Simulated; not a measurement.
**BeH2O2: 17O NMR of the central transition**

Cell: an entry of the Crystallography Open Database (COD) whose atoms were relaxed with PBE, the cell held.

Space group P2_12_12_1 (No. 19); a = 4.5328, b = 4.6252, c = 7.0379 Å.

```
site  Wyckoff  site symmetry       x       y       z
  Be       4a              1  0.0426  0.6922  0.6260
  H5       4a              1  0.2762  0.0901  0.5793
  H9       4a              1  0.3530  0.4107  0.7850
 O13       4a              1  0.1715  0.1142  0.0565
 O17       4a              1  0.1561  0.3937  0.7258
```

One atom of each set is listed.

Level of theory: DFT, r2SCAN, plane waves and PAW, scalar-relativistic, 500 eV cutoff, Γ-centred 5×5×3 k-points, Fermi–Dirac smearing 0.02 eV.

17O has I = 5/2 and Q = -25.58 mb (Pyykkö 2018); at 14.1 T its Larmor frequency is ν₀ = 81.4 MHz. Only the quadrupole interaction is simulated: positions count from each site's isotropic chemical shift, and J coupling is left out, as are shift anisotropy and dipolar coupling, which fast spinning averages.

Q: Give C_Q, η, the quadrupolar product P_Q = |C_Q|(1 + η²/3)^½, the second-order isotropic shift and the breadth of the pattern (fast magic-angle spinning) for each O site.

A: 

| site | first shell | C_Q (MHz) | η | P_Q (MHz) | δ_QIS (ppm) | breadth (kHz) |
| --- | --- | --- | --- | --- | --- | --- |
| O13 | 1 H at 0.99 Å, 2 Be at 1.65 Å; also 1 H at 1.83 Å | -6.42 | 0.49 | 6.67 | -40.3 | 7.62 |
| O17 | 1 H at 0.99 Å, 2 Be at 1.63–1.66 Å; also 1 H at 1.83 Å | -6.38 | 0.46 | 6.60 | -39.4 | 7.45 |

δ_QIS = −(ν_Q²/30ν₀²)[I(I+1) − 3/4](1 + η²/3) × 10⁶ ppm with ν_Q = 3|C_Q|/[2I(2I−1)]; it falls as 1/B₀² in ppm, and the breadth as 1/B₀ in kHz.

At O13 and O17 V_zz points along its shortest bond, to H (within 4°) in each case.

The largest force is 0.4 eV/Å, so the atoms aren't at the calculated equilibrium and relaxing them would move these values.

Hardware: 1 thread of Intel Xeon Platinum 8488C (Sapphire Rapids) (x86_64; 48 cores open to the job, memory cap 2.5 GiB, no GPU), a shared host with a load of 0.4 a core. Wall time 23 s, CPU time 23 s, peak memory 0.74 GiB.
